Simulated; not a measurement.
Here is an unrelaxed guess for Ti3SiN4.

```xyz
8
Lattice="3.2725 0.0000 0.0000 0.0000 3.2725 0.0000 0.0000 0.0000 9.2562" Properties=species:S:1:pos:R:3 pbc="T T T"
Ti    0.0000    0.0000    6.9421
Ti    1.6363    1.6363    4.6281
Ti    0.0000    0.0000    2.3140
Si    1.6363    1.6363    0.0000
N     0.0000    0.0000    4.6281
N     1.6363    1.6363    2.3140
N     0.0000    0.0000    0.0000
N     1.6363    1.6363    6.9421
```

These are results of DFT PBE, scalar-relativistic, plane waves, PAW, not measurements. Settings: cutoff 420 eV, Γ-centred mesh 6×6×2 on the computed 8-atom cell, Gaussian smearing of 0.10 eV; collinear spin from starting moments 1.0 1.0 1.0 0.0 0.0 0.0 0.0 0.0 μB.

Energies over the elements count from the elements' standard structures at the same level (N₂ as a molecule), with no fitted energy shifts.

Problem. How far from equilibrium is it?

Solution. The pressure is -36.4 GPa (the mean over three directions, positive in compression), the largest force is 0.79 eV/Å, and the energy is −0.73 eV/atom against the elements. The shortest distance is 2.31 Å.

Problem. Is it a good guess?

Solution. A rough one: relaxing gains about 0.50 eV/atom (the start's value is from the coarse mesh, so the gain is rough) in 15 ionic steps and ends at −1.23 eV/atom on the finer mesh. The symmetry stays P4/mmm (No. 123). The volume per atom shrinks by 25.1 %, from 12.4 to 9.3 Å³. The shortest distance goes from 2.31 Å (Si–N and Ti–N) to 1.87 Å (Si–N). Conventional cell: a = 2.973 Å, c = 8.401 Å. Around Ti on a site of symmetry 4mm lie 1 N at 2.00 Å, 5 N at 2.13–2.20 Å and 8 Ti at 2.90–2.97 Å; around Si lie 2 N at 1.87 Å and 4 N at 2.10 Å; N on a site of symmetry 4/mmm is surrounded by 6 Ti at 2.00–2.10 Å; 3 more sites not described.

The last run used a 12×12×6 mesh (in the run's order of axes) for its 8-atom cell and Gaussian smearing of 0.10 eV. The relaxation can't lower the symmetry of the start, and the grade says only how near the guess is to its own end. Symmetry constrained the relaxation, so the result can be a saddle point.

Wall-clock times with 8 atoms in the input, where recorded: PBE single point, 35 s; PBE cell relaxation (2 runs), 3.5 to 3.6 min each. They ran on one thread of Intel Xeon at 2.5 GHz (Skylake/Cascade Lake). Launch command: `dft run input.yaml --threads 1 --pin off --max-ram 2560MiB --backend cpu --events-out ev --progress --plain --runs-dir out`. The times give a sense of scale, and aren't a controlled comparison. The hosts were shared with other jobs. The program was a development build.
